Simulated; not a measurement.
Theory: DFT PBE, scalar-relativistic, plane waves, PAW. All cells share a 420 eV cutoff and Γ-centred k meshes spaced at most about 0.3 Å⁻¹ (2π included). No spin polarisation.

These are static total energies at zero pressure.

Question: Order these relaxed structures of AlB5As6 by energy, lowest first, with the energy over the lowest of them.
1.

```
Al B As
1.0
     5.54447   -2.48985    0.00000
     5.54447    2.48985    0.00000
    -2.20733    0.00000    6.68161
Al B As
1 5 6
Direct
  0.99559 0.00441 0.00000
  0.00750 0.99250 0.50000
  0.32995 0.32936 0.65643
  0.66535 0.66907 0.82548
  0.33093 0.33465 0.17452
  0.67064 0.67005 0.34357
  0.27817 0.72715 0.27128
  0.27285 0.72183 0.72872
  0.53501 0.09872 0.90554
  0.90128 0.46499 0.09446
  0.58795 0.07523 0.41927
  0.92477 0.41205 0.58073
```

2.

```
Al B As
1.0
     3.48372    0.00000    0.00000
     0.00000    3.48372    0.00000
     0.00000    0.00000   15.13745
Al B As
1 5 6
Cartesian
  0.0000 0.0000 0.0000
  0.0000 0.0000 9.9458
  1.7419 1.7419 12.3237
  1.7419 1.7419 2.8137
  0.0000 0.0000 5.1916
  1.7419 1.7419 7.5687
  1.7419 0.0000 11.1343
  0.0000 1.7419 13.4995
  1.7419 0.0000 1.6380
  0.0000 1.7419 4.0031
  1.7419 0.0000 6.3804
  0.0000 1.7419 8.7570
```

Answer: 2 (0 meV/atom), 1 (17 meV/atom). Forms: cell 2 P-4m2; cell 1 C2. Counting As atoms around Al and B (those within 1.25 times the shortest such distance or 1.15 times the sum of covalent radii, 1.27 where that leaves under three): cell 2 has Al 4, B 4; cell 1 has Al 4, B 4. Both come from invented guesses.

Cells relaxed within their symmetry can be saddle points. Some types were kept out of the candidates beforehand, so the set may lack a known form.
